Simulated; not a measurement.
# Structure search for La4YO

All numbers below come from DFT PBE, scalar-relativistic, plane waves, PAW. All cells share a 420 eV cutoff and Γ-centred k meshes spaced at most about 0.3 Å⁻¹ (about 0.25 or finer for metals, 2π included). No spin polarisation.

Energies over the elements count from the elements' standard structures at the same level (O₂ as a molecule), with no fitted energy shifts.

These are static total energies at zero pressure. Only the structures computed here compete, so a lower one can exist. For metals, differences of a few meV/atom aren't resolved. A magnetic state wasn't ruled out in cells without spin, among them I4/m, I4/mmm, P-3m1, R-3m.

Invented guesses were relaxed alike, and ends that match in structure were merged. ΔE counts from the first row. Coordination counts La or Y atoms around O (for each partner element, those within 1.25 times its shortest distance or 1.15 times the sum of covalent radii, where it is the nearest in units of that sum or under 1.3). The ends were matched against large subsets of the Crystallography Open Database and the Materials Project, so a missing match doesn't prove that a structure is unreported.

| # | reached from | type and space group | atoms | Å³/atom | coordination | ΔE (meV/atom) | gap on mesh (eV) | in databases |
| --- | --- | --- | --- | --- | --- | --- | --- | --- |
| 1 | a cell proposed by chemical analogy | I4/m (No. 87) | 6 | 30.3 | O 6 | 0 | 0.00 | no match |
| 2 | a cell proposed by chemical analogy | I4/mmm (No. 139) | 6 | 28.3 | O 6 | 34 | 0.00 | no match |
| 3 | a cell proposed by chemical analogy | P-3m1 (No. 164) | 6 | 30.8 | O 6 | 58 | 0.00 | no match |
| 4 | a cell proposed by chemical analogy | R-3m (No. 166) | 6 | 30.7 | O 6 | 58 | 0.00 | no match |

The lowest: Space group I4/m (No. 87), tetragonal, a = 8.781 Å, c = 4.710 Å. Around La lie 1 O at 2.60 Å, 2 Y at 3.51 Å, 8 La at 3.63–3.79 Å, 1 Y at 4.04 Å and 1 La at 4.20 Å; around Y lie 2 O at 2.36 Å, 8 La at 3.51 Å and 4 La at 4.04 Å; O is surrounded by 2 Y at 2.36 Å and 4 La at 2.60 Å. Its energy over the elements is −0.91 eV/atom. It lies below the elements, which doesn't yet make it stable against other compounds or structures. An observed structure of this formula, if there is one, may be missing.

```cif
data_structure
_symmetry_space_group_name_H-M 'I4/m'
_symmetry_Int_Tables_number 87
_cell_length_a 8.7813
_cell_length_b 8.7813
_cell_length_c 4.7101
_cell_angle_alpha 90.000
_cell_angle_beta 90.000
_cell_angle_gamma 90.000
_cell_volume 363.21
loop_
_atom_site_label
_atom_site_type_symbol
_atom_site_symmetry_multiplicity
_atom_site_Wyckoff_symbol
_atom_site_fract_x
_atom_site_fract_y
_atom_site_fract_z
_atom_site_occupancy
La1 La 8 h 0.21934 0.40457 0.00000 1
Y1 Y 2 a 0.00000 0.00000 0.00000 1
O1 O 2 b 0.00000 0.00000 0.50000 1
```

The second: Space group I4/mmm (No. 139), tetragonal, a = 3.463 Å, c = 28.317 Å. La on its first site is surrounded by 1 O at 2.78 Å, 4 La at 3.46 Å, 4 Y at 3.70 Å and 4 La at 3.86 Å; La on its second site is surrounded by 8 La at 3.46–3.60 Å and 4 La at 3.86 Å; Y is surrounded by 4 O at 2.45 Å, 4 Y at 3.46 Å and 8 La at 3.70 Å; around O lie 4 Y at 2.45 Å and 2 La at 2.78 Å. Counting La or Y atoms around O, the first and the second both have O 6. Cells relaxed within their symmetry can be saddle points. Some candidate types were left out of the draw beforehand, so a known form may be missing.
